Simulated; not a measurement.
## What DFT gives for ZnGa₂Te₄

```xyz
7
Lattice="0.0000 5.9984 0.0000 5.9984 0.0000 0.0000 2.9992 2.9992 -5.9964" Properties=species:S:1:pos:R:3 pbc="T T T"
Ga    2.9992    2.9992    0.0000
Ga    2.9992    5.9984   -2.9982
Zn    0.0000    0.0000    0.0000
Te    4.4988    4.4988   -4.4973
Te    1.4996    4.4988   -1.4991
Te    7.4979    7.4979   -4.4973
Te    4.4988    1.4996   -1.4991
```

Single point with r2SCAN, no spin polarisation. Cutoff 500 eV, PAW datasets, 5×5×5 Γ-centred k mesh, gaussian filling (width 0.0148 eV).

- Electronic structure: The gap is 1.52 eV, direct at the points sampled.
- Forces: The largest is on Te4 (and as large on other atoms): 0.72 eV/Å, components (0.41, -0.32, 0.49). It makes 109° with the line to a nearest neighbour, Ga1 at 2.60 Å.
- Stress: The pressure is 2.1 GPa (compression positive), so with the atoms held at these fractions the cell would first expand.
- Charges: Bader charges in e: Zn +0.58, Ga +0.72, Te -0.50. In the mean Ga gives up most and Te takes most.

Origin: a known structure type with other elements, at an estimated volume, so it need not be a known compound. Caveats: no spin-orbit coupling, which can shift this gap by tenths of an eV.

Run time: the run behind this (7 atoms in its input) took 4.4 min on one thread (processor not recorded). The program was a development build.
